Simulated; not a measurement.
## 7 guesses for Zn₂SnN and where they end

All numbers below come from an electronic-structure code, DFT PBE, scalar-relativistic, plane waves, PAW. All cells share a 420 eV cutoff and Γ-centred k meshes spaced at most about 0.3 Å⁻¹ (about 0.25 or finer for metals, 2π included). No spin polarisation in the final relaxations.

Each guess was relaxed in cell and atoms at zero pressure, within the symmetry of its start. Temperature and zero-point effects are left out. Coordination counts Sn or Zn atoms around N (for each partner element, those within 1.25 times its shortest distance or 1.15 times the sum of covalent radii, where it is the nearest in units of that sum or under 1.3; the shortest distance is added where it exceeds 1.18 times the sum of covalent radii).

```csv
guess,made from,start group,V start (Å³/atom),end group,V end (Å³/atom),coordination at the end,gap on mesh (eV),E over the lowest end (meV/atom)
1,random cell,P-6m2,19.3,P-6m2,15.9,N 6,0,0
2,Li2NiN type,P6/mmm,16.7,P6/mmm,19.1,N 8 from 2.4 Å,0,394
3,TiOF2 type,P4/mmm,21.0,P4/mmm,34.6,N 2,0,715
4,AgSbTe2 type,P4/mmm,15.8,P4/mmm,17.4,N 6 from 2.6 Å,0,672
5,random cell,P6/mmm,33.5,P6/mmm,21.2,N 2,0,502
6,SrCuO2 type,P4/mmm,14.6,P4/mmm,18.6,N 8 from 2.9 Å,0,1012
7,GaNi2Pt type,P4/mmm,15.5,?,?,?,?,?
```

Guess 7 as it starts:

```cif
data_structure
_symmetry_space_group_name_H-M 'P 1'
_symmetry_Int_Tables_number 1
_cell_length_a 3.9303
_cell_length_b 3.9303
_cell_length_c 4.0016
_cell_angle_alpha 90.000
_cell_angle_beta 90.000
_cell_angle_gamma 90.000
_cell_volume 61.81
loop_
_atom_site_label
_atom_site_type_symbol
_atom_site_fract_x
_atom_site_fract_y
_atom_site_fract_z
_atom_site_occupancy
Zn1 Zn 0.50000 0.00000 0.50000 1
Zn2 Zn 0.00000 0.50000 0.50000 1
Sn1 Sn 0.00000 0.00000 0.00000 1
N1 N 0.50000 0.50000 0.00000 1
```

Task: Predict the end of this guess and its energy over the lowest end.

Result: It ends in space group P4/mmm (No. 123), with a = 3.392 Å, c = 5.924 Å, 17.0 Å³/atom and no gap. It lies 0.31 eV/atom over the lowest end, above guess 1 and below guess 2. Counting Sn or Zn atoms around N, this end has N 4 and the lowest (guess 1) has N 6.

```cif
data_structure
_symmetry_space_group_name_H-M 'P4/mmm'
_symmetry_Int_Tables_number 123
_cell_length_a 3.3917
_cell_length_b 3.3917
_cell_length_c 5.9241
_cell_angle_alpha 90.000
_cell_angle_beta 90.000
_cell_angle_gamma 90.000
_cell_volume 68.15
loop_
_atom_site_label
_atom_site_type_symbol
_atom_site_symmetry_multiplicity
_atom_site_Wyckoff_symbol
_atom_site_fract_x
_atom_site_fract_y
_atom_site_fract_z
_atom_site_occupancy
Zn1 Zn 2 e 0.50000 0.00000 0.50000 1
Sn1 Sn 1 a 0.00000 0.00000 0.00000 1
N1 N 1 c 0.50000 0.50000 0.00000 1
```

Formation energies are uncorrected and refer to the elements' standard structures at the same level (N₂ as a molecule). The references include grey tin.

Task: Is the lowest end bound against the elements?

Result: No: its formation energy is +0.38 eV/atom. It can't be a ground state, since the elements alone are lower.

In P-6m2, P4/mmm at 17.0 Å³/atom, P6/mmm at 19.1 Å³/atom, P6/mmm at 21.2 Å³/atom, P4/mmm at 17.4 Å³/atom and others an odd number of electrons in the primitive cell allows no gap without spin; a larger cell or a magnetic state could open one. A magnetic state wasn't ruled out in cells without spin, among them P6/mmm at 21.2 Å³/atom, P4/mmm at 18.6 Å³/atom. Cells relaxed within their symmetry can be saddle points. A lower structure may well exist outside this small set. Some candidate types were left out of the draw beforehand, so a known form may be missing.

Guess 7 separates into flat Sn–N sheets and square Zn nets, with nitrogen bonded only to tin. Both nets share one in-plane lattice parameter, which leaves the Sn–N contacts long for a covalent bond and the Zn–Zn contacts shorter than in zinc metal. This mismatch, together with the loss of Zn–N bonding, probably accounts for much of its energy above guess 1.

Coordination number alone doesn't order the set: sixfold nitrogen occurs both in the lowest end and in guess 4, at 672 meV/atom. Guesses 2, 4 and 6 suggest that stretched metal–nitrogen contacts are costly even when there are many of them, while the two ends with twofold nitrogen probably suffer from too few bonds.

The positive formation energy fits the metal-rich composition. One nitride ion can't take up all the valence electrons of three metal atoms, so the surplus stays in metal-based states, and the few metal–nitrogen bonds must repay the breaking of the very strong N₂ bond. Metastability isn't excluded by this, but no barrier to nitrogen loss has been shown.

Timing: 7 of the runs behind this (PBE cell relaxation; inputs of 4 atoms) took 78 s to 2.6 min of wall time each (median 2.1 min), on one thread of Arm Neoverse V2. Launch command: `dft run input.yaml --threads 1 --pin off --max-ram 2560MiB --backend cpu --events-out ev --progress --plain --runs-dir out`. The hosts were shared with other jobs. The program was a development build.
